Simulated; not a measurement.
An input:

```yaml
crystal:
  lattice:
    - [4.254849614, 0.0, 0.0]
    - [0.0, 4.254849614, 0.0]
    - [0.0, 0.0, 4.254849614]
  atoms:
    - { symbol: K, position: [0.0, 0.0, 0.0] }
hamiltonian:
  xc: revpbe
  pseudopotentials:
    kind: paw
    paw:
      K: "pseudopotentials/K.paw"
basis:
  ecutwfc: 420
  fft_grid_basis: typed
kpoints:
  mp_grid: { grid: [8, 8, 8], shift: [0, 0, 0] }
magnetization:
  spin_polarized: false
scf:
  occupations: { method: fermi_dirac, width: 0.1 }
relax:
  max_steps: 60
  f_tol: 0.01
  cell: {}
output:
  write_density: true
  write_potential: true
  elf: true
  volumetric_format: npy
```

Output

```
Engine: dft, x86_64-unknown-linux-gnu
Pseudopotentials: kind: paw
Pseudopotential: K, paw, valence charge 9, recommended cutoff 420 eV (normal) 
Functional definition: revPBE
  parameter kappa = 1.245
  parameter beta = 0.06672455060314922
  exchange = pbe_x(kappa = kappa, mu = beta*pi^2/3)
  correlation = pbe_c(beta = beta)
Crystal: 1 atoms, lattice volume = 77.029 Å³
Basis set: ecut = 420 eV, 1503 PW (Γ), exchange–correlation on 60×60×60 points (8 copies of the dense FFT grid, shifted against one another)
Bands: 9, of which v1, the nominal top of the filled ones, is band 5 counted from 1 (4 counted from 0)
Symmetry: 48 space group operations
Space group: Pm-3m (ITA 221), of the structure as read, at distance tolerance 4.3e-5 Å
k-points: 35 of 512
Non-local potential: K, projectors of the file, l = 0: 3, l = 1: 2, l = 2: 2
PAW form: soft (Blöchl's): semilocal exchange-correlation on the pseudo side does not see the compensation charge
PAW frozen core: K, regenerated for the run's functional, and the local potential with it (the file was generated under x = pbe(κ = 0.804, μ = 0.2195149727645171), c = pbe(β = 0.06672455060314922))
PAW one-centre angular grid: K, 110 points (default); XC on 64 Gauss nodes
Initial density: superposition of atomic densities (neutral atoms: chi_scale 0, normalization atom), corrected by the library's trained network
Initial wavefunctions: pseudopotential atomic-orbital guess
Functional: x = revpbe(κ = 1.245, μ = 0.2195149727645171), c = pbe(β = 0.06672455060314922)
SCF iter   1: F=—  HF=-1540.784390 eV  |F-HF|=—  |Δ(HF+E_count)|=         —  Δρ=1.37e-3  dr2=1.05e-3  ethr=1.77e-3  ⟨swp⟩=5.3  Hψ=2279  notcnv=0
SCF iter   2: F=—  HF=-1540.784429 eV  |F-HF|=—  |Δ(HF+E_count)|=   3.89e-5  Δρ=8.52e-4  dr2=5.63e-4  ethr=1.17e-5  ⟨swp⟩=1.7  Hψ=680  notcnv=0
SCF iter   3: F=—  HF=-1540.784904 eV  |F-HF|=—  |Δ(HF+E_count)|=   4.75e-4  Δρ=3.51e-4  dr2=7.87e-5  ethr=6.26e-6  ⟨swp⟩=2.1  Hψ=473  notcnv=0
SCF iter   4: F=—  HF=-1540.784891 eV  |F-HF|=—  |Δ(HF+E_count)|=   1.29e-5  Δρ=5.63e-5  dr2=3.14e-6  ethr=8.75e-7  ⟨swp⟩=2.3  Hψ=469  notcnv=0
SCF iter   5: F=—  HF=-1540.784894 eV  |F-HF|=—  |Δ(HF+E_count)|=   2.81e-6  Δρ=2.46e-5  dr2=4.80e-7  ethr=3.49e-8  ⟨swp⟩=2.1  Hψ=455  notcnv=0
SCF iter   6: F=-1540.784894 eV  HF=-1540.784894 eV  |F-HF|=1.18e-8  |Δ(HF+E_count)|=   9.02e-8  Δρ=4.97e-6  dr2=1.79e-8  ethr=1.11e-9  ⟨swp⟩=7.0  Hψ=1395  notcnv=0
SCF 1 converged in 6 iterations: F = -1540.784894 eV  dr2 = 1.79e-8
relax step   1: F+E_penalty+E_count = -1540.78489357 eV  Δ(F+E_penalty+E_count) = +0.000e0 eV  max|allowed force component| = 0.000e0 eV/Å  Δτ_max = 0.0000 Å  P = +0.313 GPa  Ω = 77.029 Å³  (6 SCF iters, dr2 threshold 1.00e-7 eV, accepted)
...
Initial wavefunctions: pseudopotential atomic-orbital guess (no wavefunctions were taken with the density)
iter 1 solved again at ethr=2.14e-7 eV; its pass at ethr=3.10e-3 eV (dr2=1.93e-5 eV) is discarded
SCF iter   1: F=—  HF=-1540.792797 eV  |F-HF|=—  |Δ(HF+E_count)|=         —  Δρ=2.02e-5  dr2=3.63e-8  ethr=2.14e-7  ⟨swp⟩=3.1  Hψ=3229  notcnv=0
SCF iter   2: F=—  HF=-1540.792771 eV  |F-HF|=—  |Δ(HF+E_count)|=   2.58e-5  Δρ=9.86e-6  dr2=8.13e-9  ethr=4.03e-10  ⟨swp⟩=2.3  Hψ=482  notcnv=0
SCF iter   3: F=—  HF=-1540.792772 eV  |F-HF|=—  |Δ(HF+E_count)|=   7.90e-7  Δρ=5.01e-7  dr2=5.42e-11  ethr=9.03e-11  ⟨swp⟩=2.0  Hψ=485  notcnv=0
SCF iter   4: F=-1540.792772 eV  HF=-1540.792772 eV  |F-HF|=7.96e-12  |Δ(HF+E_count)|=   1.58e-9  Δρ=7.00e-8  dr2=4.49e-12  ethr=1.00e-12  ⟨swp⟩=5.5  Hψ=1180  notcnv=0
SCF 5 converged in 4 iterations: F = -1540.792772 eV  dr2 = 4.49e-12
relax step   5: F+E_penalty+E_count = -1540.79277166 eV  Δ(F+E_penalty+E_count) = -2.794e-5 eV  max|allowed force component| = 0.000e0 eV/Å  Δτ_max = 0.0000 Å  P = +0.004 GPa  Ω = 85.668 Å³  stress off target by 3.89e-3 GPa  SCF on the basis re-selected at this cell (its energy is not comparable with the rows above)  (4 SCF iters)
basis re-selected at this cell: Δ(F+E_penalty+E_count) = -2.794e-5 eV, ΔP = +0.000 GPa vs the last step (what re-selecting the basis moved, of the pressure what is left beyond the Pulay correction that the steps carried, after the strain that the cell walked since its last selection, with what the two solves' SCF thresholds leave and, on support functions, any second-order correction that the steps lacked; it is no measure of the basis error at this ecutwfc). This SCF's stress stands 3.89e-3 GPa from its target on what of the cell is left free (relax.cell.stress_tol is 5.00e-2 GPa) and its largest allowed force component is 0.00e0 eV/Å (relax.f_tol is 1.00e-2 eV/Å): within both
SCF converged after 4 iterations
Free energy (F): -1540.792772 eV
Harris-Foulkes:  -1540.792772 eV  (|F-HF|=7.96e-12)
Internal energy: -1540.768118 eV  (E = F + TS)
E sigma→0 (E₀):  -1540.780445 eV
Entropy (-TS):   -0.024653 eV (-24.653 meV/atom)
Fermi energy:    1.329067 eV
--- Per-component energies (eV) ---
  E_band       = -149.349008
  E_kinetic    = 252.148119
  E_local      = -800.243487  (includes V_loc(G=0)·N_el)
  E_nonlocal   = 12.267897
  E_hartree    = 289.004856
  E_xc         = -134.230966
  E_vxc        = -163.103786  (∫ρ·V_xc dr)
  E_paw        = -784.326143  (= ΣΔE_a)
  E_vpaw       = -28.427441  (= ΣTr[D̂ρ^β])
  E_aug_tail   = -0.000003  (compensation charges beyond the density's cutoff)
  E_ewald      = -375.352296
  E_core_change = -0.036095  (= ΣΔE_core)
  E_smearing   = -0.024653  (= −TS)
  E_closure    = -0.000000  (closes the sum)
  Σ components = -1540.792772   (vs F -1540.792772, Δ=0.00e0)
--- Forces (eV/Å), atoms counted from 1 ---
  atom   1  K     -0.00000000     0.00000000     0.00000000
  max |Σ_I F_I| component: 2.57e-34 eV/Å
--- Stress (GPa, compression-positive) ---
        0.003891       0.000000      -0.000000
        0.000000       0.003891      -0.000000
       -0.000000      -0.000000       0.003891
  P = ⅓ Tr σ = 0.0039 GPa (0.039 kbar)
--- Band table (eV; the first three rows and the last of 35) ---
  k-point 0: bands = ["-31.1628", "-14.5759", "-14.5759", "-14.5759", "-0.6351", "4.2264", "4.2264", "7.2796", "7.2796"]
  k-point 1: bands = ["-31.1624", "-14.5854", "-14.5751", "-14.5751", "-0.4991", "4.0397", "4.2966", "6.7401", "6.7401"]
  k-point 2: bands = ["-31.1614", "-14.6083", "-14.5732", "-14.5732", "-0.1001", "3.3578", "4.4850", "6.2826", "6.2826"]
  k-point 34: bands = ["-31.1542", "-14.6253", "-14.6253", "-14.6253", "3.6096", "3.6096", "3.6096", "5.3722", "5.3860"]
--- Relaxed structure (4 steps of the walk, 4 accepted, 1 SCFs on fresh bases) ---
  F+E_penalty+E_count = -1540.79277166 eV   max|allowed force component| = 0.000e0 eV/Å   (the final SCF, on the basis selected at the relaxed cell)
  cell:  # Å, volume = 85.6678 Å³
    - [4.408314987050869, -9.308661397871638e-34, -1.6049416203226966e-34]
    - [-8.66668474974256e-34, 4.408314987050869, 3.209883240645393e-35]
    - [-1.701238117542058e-33, 3.209883240645393e-35, 4.408314987050869]
  atoms:
    - { symbol: K, position: [0.0, 0.0, 0.0] }
```

Cost: the revPBE relaxation behind this needed 2.8 s on 2 threads (processor not recorded). The program was a development build.
